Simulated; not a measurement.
## Structure optimisation: vanadium, beta-Sn type

The calculation used an electronic-structure code, DFT, PBE, plane waves (420 eV) with PAW, scalar-relativistic.

k-point mesh 14×14×9, Fermi-Dirac smearing 0.1 eV, no spin polarisation. Cell and atoms relax.

Starting structure:

```yaml
crystal:
  lattice:
    - [-2.3689760777, 2.3689760777, 1.2934609384]
    - [2.3689760777, -2.3689760777, 1.2934609384]
    - [2.3689760777, 2.3689760777, -1.2934609384]
  atoms:
    - { symbol: V, position: [0.0, 0.0, 0.0] }
    - { symbol: V, position: [0.75, 0.25, 0.5] }
hamiltonian:
  xc: pbe
  pseudopotentials:
    kind: paw
    paw:
      V: "pseudopotentials/V.paw"
basis:
  ecutwfc: 420
  fft_grid_basis: typed
kpoints:
  mp_grid: { grid: [14, 14, 9], shift: [0, 0, 0] }
magnetization:
  spin_polarized: false
scf:
  occupations: { method: fermi_dirac, width: 0.1 }
relax:
  max_steps: 60
  f_tol: 0.01
  cell: {}
output:
  write_density: true
  write_potential: true
  elf: true
  volumetric_format: npy
```

Question: What cell does the relaxation end in?

Answer: Fddd with a = 2.455 Å, b = 4.981 Å, c = 8.928 Å; 13.65 Å³ per atom against 14.52 at the start (-6.0 %).

The cell has left the beta-Sn structure type; it ends in Fddd.

Question: How much energy does the relaxation gain?

Answer: 378.8 meV per atom.

The k-point mesh keeps fewer symmetry operations than the starting structure has, so the cell can leave it.

Time and hardware: the PBE relaxation behind this (2 atoms in its input) took 8.8 min (wall time) on one thread of Intel Xeon Platinum 8259CL (Skylake/Cascade Lake). Command: `dft run input.yaml --threads 1 --pin off --max-ram 3584MiB --backend cpu --events-out ev --progress --plain --runs-dir out`. The host was shared, and the program was a development build.
